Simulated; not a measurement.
## 6 guesses for Sn2Ge and where they end

Method: DFT PBE, scalar-relativistic, plane waves, PAW. All cells share a 420 eV cutoff and Γ-centred k meshes spaced about 0.3 Å⁻¹ or finer (0.25 for metals, 2π included). No spin polarisation in the final relaxations.

Each guess was relaxed in cell and atoms at zero pressure, within the symmetry of its start. All energies are static (0 K, no zero-point motion). Coordination counts Ge atoms around Sn (those within 1.25 times the shortest such distance or 1.15 times the sum of covalent radii; a plus sign parts nearer from farther groups; the shortest distance is added where it is long for a bond; a slash parts the counts of unlike sites).

```csv
guess,made from,start group,V start (Å³/atom),end group,V end (Å³/atom),coordination at the end,gap on mesh (eV),E over the lowest end (meV/atom)
1,a cell proposed by chemical analogy,P-3m1,29.9,P-3m1,32.6,Sn 1/3+3 from 4.6 Å,0,51
2,random cell,P-3m1,30.3,P-3m1 (anti-cadmium iodide),26.3,Sn 3,0,78
3,a cell proposed by chemical analogy,I4_1/amd,24.9,?,?,?,?,?
4,a cell proposed by chemical analogy,I4_1/amd,29.9,I4_1/amd,32.3,Sn 2,0,4
5,random cell,P4/mmm,30.7,P4/mmm,26.7,Sn 1,0,175
6,a cell proposed by chemical analogy,P-3m1,29.9,P-3m1,32.3,Sn 3/3+3 from 4.5 Å,0,0
```

Guess 3 as it starts:

```cif
data_structure
_symmetry_space_group_name_H-M 'I4_1/amd:1'
_symmetry_Int_Tables_number 141
_cell_length_a 5.7000
_cell_length_b 5.7000
_cell_length_c 9.2000
_cell_angle_alpha 90.000
_cell_angle_beta 90.000
_cell_angle_gamma 90.000
_cell_volume 298.91
loop_
_atom_site_label
_atom_site_type_symbol
_atom_site_symmetry_multiplicity
_atom_site_Wyckoff_symbol
_atom_site_fract_x
_atom_site_fract_y
_atom_site_fract_z
_atom_site_occupancy
Sn1 Sn 8 e 0.50000 0.00000 0.41670 1
Ge1 Ge 4 a 0.00000 0.00000 0.00000 1
```

**Question.** Predict the end of this guess and its energy over the lowest end.

**Answer.** It ends in space group I4_1/amd (No. 141), with a = 5.646 Å, c = 9.521 Å, 25.3 Å³/atom and no gap. It lies 76 meV/atom over the lowest end, above guess 1 and within the noise of guess 2. Counting Ge atoms around Sn, this end has Sn 3 and the lowest (guess 6) has Sn 3/3+3 from 4.5 Å.

```
Sn Ge
1.0
    -2.82304    2.82304    4.76035
     2.82304   -2.82304    4.76035
     2.82304    2.82304   -4.76035
Sn Ge
4 2
Direct
  0.43634 0.93634 0.50000
  0.06366 0.56366 0.50000
  0.68634 0.68634 0.00000
  0.31366 0.31366 0.00000
  0.00000 0.00000 0.00000
  0.75000 0.25000 0.50000
```

The zero of energy is the elements' standard structures at the same level; no fitted shifts are applied. The references include grey tin.

**Question.** Is the lowest end bound against the elements?

**Answer.** No: its formation energy is +0.04 eV/atom. It can't be a ground state, since the elements alone are lower.

The k mesh leaves some 4 meV/atom of noise in the energy of each metallic cell. The zero gap of P-3m1 at 32.3 Å³/atom, I4_1/amd at 32.3 Å³/atom, P-3m1 at 32.6 Å³/atom may come from the functional, which often closes small gaps. Cells relaxed within their symmetry can be saddle points. A lower structure may well exist outside this small set. Some types were kept out of the candidates beforehand, so the set may lack a known form.

Timing: 12 of the runs behind this (PBE cell relaxation; inputs of 3 to 6 atoms) took 19 s to 5.4 min of wall time each (median 50 s), on one thread of Intel Xeon at 2.7 GHz. Launch command: `dft run input.yaml --threads 1 --pin off --max-ram 2560MiB --backend cpu --events-out ev --progress --plain --runs-dir out`. The hosts were shared with other jobs. The program was a development build.
